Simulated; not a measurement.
Method: DFT PBE, scalar-relativistic, plane waves, PAW. All cells share a 420 eV cutoff and Γ-centred k meshes spaced at most about 0.3 Å⁻¹ (2π included). No spin polarisation.

Temperature and zero-point effects are left out.

Compare these two cells of Y3AlN4, each relaxed at this level.

A.

```cif
data_structure
_symmetry_space_group_name_H-M 'I4/mmm'
_symmetry_Int_Tables_number 139
_cell_length_a 4.8174
_cell_length_b 4.8174
_cell_length_c 9.3055
_cell_angle_alpha 90.000
_cell_angle_beta 90.000
_cell_angle_gamma 90.000
_cell_volume 215.96
loop_
_atom_site_label
_atom_site_type_symbol
_atom_site_symmetry_multiplicity
_atom_site_Wyckoff_symbol
_atom_site_fract_x
_atom_site_fract_y
_atom_site_fract_z
_atom_site_occupancy
Y1 Y 4 d 0.00000 0.50000 0.25000 1
Y2 Y 2 b 0.50000 0.50000 0.00000 1
Al1 Al 2 a 0.00000 0.00000 0.00000 1
N1 N 4 c 0.00000 0.50000 0.00000 1
N2 N 4 e 0.00000 0.00000 0.22882 1
```

B.

```cif
data_structure
_symmetry_space_group_name_H-M 'P4/mmm'
_symmetry_Int_Tables_number 123
_cell_length_a 3.4065
_cell_length_b 3.4065
_cell_length_c 9.3647
_cell_angle_alpha 90.000
_cell_angle_beta 90.000
_cell_angle_gamma 90.000
_cell_volume 108.67
loop_
_atom_site_label
_atom_site_type_symbol
_atom_site_symmetry_multiplicity
_atom_site_Wyckoff_symbol
_atom_site_fract_x
_atom_site_fract_y
_atom_site_fract_z
_atom_site_occupancy
Y1 Y 2 h 0.50000 0.50000 0.23358 1
Y2 Y 1 b 0.00000 0.00000 0.50000 1
Al1 Al 1 a 0.00000 0.00000 0.00000 1
N1 N 2 g 0.00000 0.00000 0.22555 1
N2 N 1 d 0.50000 0.50000 0.50000 1
N3 N 1 c 0.50000 0.50000 0.00000 1
```

Question: Which is lower in energy, and by how much?

Answer: B is lower, by 19 meV/atom. A has Y and Al ordered on rock salt sites, space group I4/mmm (No. 139), 13.5 Å³/atom and a gap of 0.48 eV on its mesh; B has Y and Al ordered on rock salt sites, space group P4/mmm (No. 123), 13.6 Å³/atom and a gap of 0.28 eV. Counting N atoms around Al and Y (those within 1.25 times the shortest such distance or 1.15 times the sum of covalent radii; a plus sign parts nearer from farther groups; a slash parts the counts of unlike sites), A has Y 6, Al 2+4 and B has Y 1+5/6, Al 2+4. In A, Y on a site of symmetry -4m2 has 6 N at 2.33–2.42 Å, 4 Al at 3.35 Å and 8 Y at 3.35–3.41 Å; around Al lie 2 N at 2.13 Å, 4 N at 2.41 Å and 12 Y at 3.35–3.41 Å; around N on a site of symmetry mmm lie 4 Y at 2.33–2.41 Å and 2 Al at 2.41 Å; 2 more sites not described. In B, Y on a site of symmetry 4mm has 1 N at 2.19 Å, 5 N at 2.41–2.49 Å and 4 Al at 3.25 Å; Al has 2 N at 2.11 Å, 4 N at 2.41 Å and 8 Y at 3.25 Å; N on a site of symmetry 4mm is surrounded by 1 Al at 2.11 Å, 4 Y at 2.41 Å and 1 Y at 2.57 Å; 3 more sites not described. Both come from invented guesses. Shaken at random and relaxed again, A falls into a cell with Y and Al ordered on rock salt sites, space group Fmm2 (No. 42), 63 meV/atom lower and the lowest form computed, so it is a saddle point or a shallow minimum.

Kohn–Sham gaps at this level usually fall short of measured ones. Cells without such a test can be saddle points. Some structure types and database cells were kept out of the candidates from the start, so a known form may be missing.
